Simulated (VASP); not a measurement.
# AgI: screened Coulomb integrals of an active space by constrained RPA: how much room the molecule needs

AgI, molecule in box, 2 atoms in the cell. PBE, constrained RPA for the effective Coulomb interaction; PAW potentials Ag_GW, I_GW (PBE set).

| Room added around the molecule (Å) | Empty bands asked for | Screened Coulomb integral, mean over all pairs of target states (eV) | Bare Coulomb integral, mean over all pairs (eV) | Time (s) |
|---|---|---|---|---|
| 5 | 56 | 4.07 | 8.34 | 11 |
| 7 | 140 | ? | ? | 18 |
| 9 | 281 | 6.00 | 7.52 | 43 |
| 11 | 493 | 6.09 | 7.44 | 118 |

What would be expected in the open row?

Answer: Screened Coulomb integral, mean over all pairs of target states (eV): 5.67, Bare Coulomb integral, mean over all pairs (eV): 7.69.

Limits: bands 8 and 9 have equal energies, and equal levels are mixed arbitrarily, so single integrals with them aren't fixed.

## Input of the first row

INCAR.step1:
```
ALGO = Normal
EDIFF = 1E-7
ENCUT = 350
GGA = PE
ISMEAR = -1
LASPH = T
LCHARG = F
LWAVE = T
NELM = 150
PREC = Accurate
SIGMA = 0.02
```

INCAR.step2, as INCAR.step1 but for:
```
- NELM = 150
+ LOPTICS = T
+ NBANDS = 65
+ NELM = 40
+ NELMIN = 12
```

INCAR.step3:
```
ALGO = CRPA
ENCUT = 350
ENCUTGW = 80
GGA = PE
ISMEAR = -1
LASPH = T
LCHARG = F
LOCALIZED_BASIS = BLOCH
LWAVE = F
NBANDS = 72
NCRPA_BANDS = 8 9 10
NTARGET_STATES = 8 9 10
PREC = Accurate
PRECFOCK = Fast
SIGMA = 0.02
```

KPOINTS:
```
k-points
0
Gamma
  1 1 1
```

POSCAR:
```
AgI
1.0
    5.0000000000      0.0000000000      0.0000000000
    0.0000000000      5.0000000000      0.0000000000
    0.0000000000      0.0000000000      7.5400000000
Ag I
1 1
Direct
    0.5000000000      0.5000000000      0.3312585500
    0.5000000000      0.5000000000      0.6687414500
```

Commands (each step's output is kept before the next begins):
```
cat potpaw_PBE.64/Ag_GW/POTCAR potpaw_PBE.64/I_GW/POTCAR > POTCAR
cp INCAR.step1 INCAR
mpirun -np 8 vasp_std > vasp.out
cp INCAR.step2 INCAR
mpirun -np 8 vasp_std > vasp.out
cp INCAR.step3 INCAR
mpirun -np 8 vasp_std > vasp.out
```

VASP 6.6.1 took 11 s on 8 cores (Intel Xeon Platinum 8488C (Sapphire Rapids)), a shared host.
